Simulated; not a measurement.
# IrO$_{2}$: frozen-core PAW against all-electron methods

```
Ir O
1.0
     0.00000    2.47717    2.47717
     2.47717    0.00000    2.47717
     2.47717    2.47717    0.00000
Ir O
1 2
Direct
  0.00000 0.00000 0.00000
  0.25000 0.25000 0.25000
  0.75000 0.75000 0.75000
```

Atoms are numbered in the order listed.

The cell was built from the fluorite type and relaxed in the same program, and has space group Fm-3m; it needn't be a known or the stable phase.

Spin polarisation is left out, and whether a magnetic state lies lower isn't shown here.

Spin–orbit coupling is left out, though it moves levels of the heavy atoms by tenths of an eV or more.

All numbers are computed: DFT, PBE, PAW with the program's default frozen-core files, scalar-relativistic; DFT, PBE, all-electron LAPW, scalar-relativistic.

For PAW: a Γ-centred 12×12×12 k mesh, Fermi–Dirac smearing of 0.05 eV, cutoff 420 eV, no spin polarisation. LAPW targets a basis error of 1 meV/atom. The runs share mesh, smearing and spin set-up. Plane-wave (PAW) pressures include the program's estimate of the Pulay term.

Stress and pressure are positive in compression.

Levels count from the Fermi level.

PAW results:

```json
{"quantity": "pressure (GPa)", "PAW": "0.00"}
{"quantity": "highest filled level at L (eV)", "PAW": "-0.828"}
{"quantity": "lowest empty level at L (eV)", "PAW": "2.277"}
{"quantity": "highest filled level at K (eV)", "PAW": "-0.305"}
{"quantity": "lowest empty level at K (eV)", "PAW": "0.572"}
{"quantity": "highest filled level at W (eV)", "PAW": "-0.098"}
{"quantity": "lowest empty level at W (eV)", "PAW": "1.427"}
```

**Question.** What does LAPW (all electrons) give for the same quantities?

**Answer.** 
```csv
quantity,LAPW
pressure (GPa),0.10
highest filled level at L (eV),-0.826
lowest empty level at L (eV),2.274
highest filled level at K (eV),-0.305
lowest empty level at K (eV),0.572
highest filled level at W (eV),-0.098
lowest empty level at W (eV),1.426
```

Time and hardware: of two timed runs behind this (inputs of 3 atoms), the shorter needed 23 s of wall time and the longer 41 s, on one thread (processor not recorded). The program was a development build.
